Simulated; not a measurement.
## (110) slab of rocksalt CaSe, 22.8 Å thick as cut, bare faces

PAW, plane waves, no spin–orbit coupling unless named; atoms relaxed with PBEsol, the curve by HSE06. The curve holds the local part of the PAW potentials, so its shape inside matter depends on the files.

```cif
data_structure
_symmetry_space_group_name_H-M 'P 1'
_symmetry_Int_Tables_number 1
_cell_length_a 4.1497
_cell_length_b 5.8685
_cell_length_c 35.8233
_cell_angle_alpha 90.000
_cell_angle_beta 90.000
_cell_angle_gamma 90.000
_cell_volume 872.39
loop_
_atom_site_label
_atom_site_type_symbol
_atom_site_fract_x
_atom_site_fract_y
_atom_site_fract_z
_atom_site_occupancy
Se1 Se 0.50068 0.99894 0.81959 1
Se2 Se 0.50084 0.99916 0.58709 1
Se3 Se 0.50149 0.99941 0.35543 1
Se4 Se 0.50069 0.99900 0.70318 1
Se5 Se 0.50117 0.99929 0.47117 1
Se6 Se 0.50182 0.99952 0.23976 1
Se7 Se 0.00077 0.49906 0.64463 1
Se8 Se 0.00122 0.49934 0.41299 1
Se9 Se 0.00171 0.49952 0.18049 1
Se10 Se 0.00068 0.49896 0.76032 1
Se11 Se 0.00100 0.49921 0.52891 1
Se12 Se 0.00160 0.49947 0.29688 1
Ca1 Ca 0.00082 0.99908 0.64555 1
Ca2 Ca 0.00143 0.99931 0.41350 1
Ca3 Ca 0.00187 0.99926 0.18696 1
Ca4 Ca 0.00059 0.99901 0.76375 1
Ca5 Ca 0.00100 0.99920 0.52922 1
Ca6 Ca 0.00160 0.99933 0.29874 1
Ca7 Ca 0.50051 0.49906 0.81313 1
Ca8 Ca 0.50095 0.49916 0.58657 1
Ca9 Ca 0.50146 0.49937 0.35452 1
Ca10 Ca 0.50074 0.49907 0.70132 1
Ca11 Ca 0.50103 0.49926 0.47087 1
Ca12 Ca 0.50199 0.49941 0.23632 1
```

Planar mean of the electrostatic potential energy along the normal, from the vacuum level:

z (Å), v (eV) and a bar:
```
     0.00       0.00 ##############################
     0.30       0.00 ##############################
     0.75       0.00 ##############################
     1.04       0.00 ##############################
     1.34       0.00 ##############################
     1.64       0.00 ##############################
     2.09       0.00 ##############################
     2.39       0.00 ##############################
     2.69       0.00 ##############################
     2.99       0.00 ##############################
     3.43      -0.01 ##############################
     3.73      -0.02 ##############################
     4.03      -0.05 ##############################
     4.33      -0.10 ##############################
     4.78      -0.32 #############################
     5.07      -0.70 ############################
     5.37      -1.50 #########################
     5.67      -3.36 ####################
     6.12      -6.95 #########
     6.42      -9.02 ###
     6.72      -9.78 
     7.02      -8.63 ####
     7.46      -5.09 ###############
     7.76      -5.80 ############
     8.06      -8.30 #####
     8.36      -9.80 
     8.81      -8.74 ###
     9.11      -6.55 ##########
     9.40      -4.37 #################
     9.70      -3.88 ##################
    10.15      -7.12 ########
    10.45      -9.17 ##
    10.75      -9.81 
    11.05      -8.63 ####
    11.49      -4.96 ###############
    11.79      -4.42 #################
    12.09      -6.62 ##########
    12.39      -8.91 ###
    12.84      -9.69 #
    13.14      -8.08 #####
    13.43      -5.66 #############
    13.73      -3.99 ##################
    14.18      -6.45 ##########
    14.48      -8.74 ###
    14.78      -9.85 
    15.08      -9.15 ##
    15.52      -5.72 #############
    15.82      -4.09 ##################
    16.12      -5.45 #############
    16.42      -7.95 ######
    16.87      -9.88 
    17.17      -8.97 ###
    17.46      -6.77 #########
    17.76      -4.45 ################
    18.21      -5.48 #############
    18.51      -7.95 ######
    18.81      -9.64 #
    19.26      -8.98 ###
    19.55      -6.75 ##########
    19.85      -4.44 #################
    20.15      -4.59 ################
    20.60      -8.19 #####
    20.90      -9.72 
    21.20      -9.51 #
    21.49      -7.70 #######
    21.94      -4.26 #################
    22.24      -4.54 ################
    22.54      -6.88 #########
    22.84      -9.04 ###
    23.29      -9.62 #
    23.58      -7.89 ######
    23.88      -5.37 ##############
    24.18      -4.26 #################
    24.63      -7.49 #######
    24.93      -9.43 #
    25.23      -9.72 
    25.52      -8.27 #####
    25.97      -4.73 ################
    26.27      -3.74 ###################
    26.57      -5.38 ##############
    26.87      -7.68 #######
    27.32      -9.88 
    27.61      -9.26 ##
    27.91      -7.09 ########
    28.21      -5.00 ###############
    28.66      -7.37 ########
    28.96      -9.43 #
    29.26      -9.63 #
    29.55      -8.10 #####
    30.00      -4.60 ################
    30.30      -2.28 #######################
    30.60      -1.03 ###########################
    30.90      -0.48 #############################
    31.35      -0.15 ##############################
    31.64      -0.07 ##############################
    31.94      -0.03 ##############################
    32.24      -0.01 ##############################
    32.69       0.00 ##############################
    32.99       0.00 ##############################
    33.29       0.00 ##############################
    33.58       0.00 ##############################
    34.03       0.00 ##############################
    34.33       0.00 ##############################
    34.63       0.00 ##############################
    34.93       0.00 ##############################
    35.38       0.00 ##############################
    35.67       0.00 ##############################
```

(1) How far below the vacuum level do the top filled and the lowest empty level lie, by each functional?

Answers

(1) PBEsol: 4.40 and 2.82 eV (gap 1.58 eV, a 6×4×1 mesh); HSE06: 4.89 and 2.32 eV (gap 2.57 eV, a 4×3×1 mesh). Either level can be a surface state and not a band edge of the crystal.

Wall-clock times with 24 atoms in the input: PBEsol relaxation, 12 s; HSE06 single point, 56 s. They ran on one NVIDIA GB300 GPU, with 8 threads of Arm Neoverse V2. Launch command: `dft run in.yaml --threads 8 --pin off --max-ram 118750MiB --runs-dir r --events-out ev --progress --plain --backend cuda --devices 0,`. The times give a sense of scale, and aren't a controlled comparison. The hosts were shared with other jobs. The program was a development build.
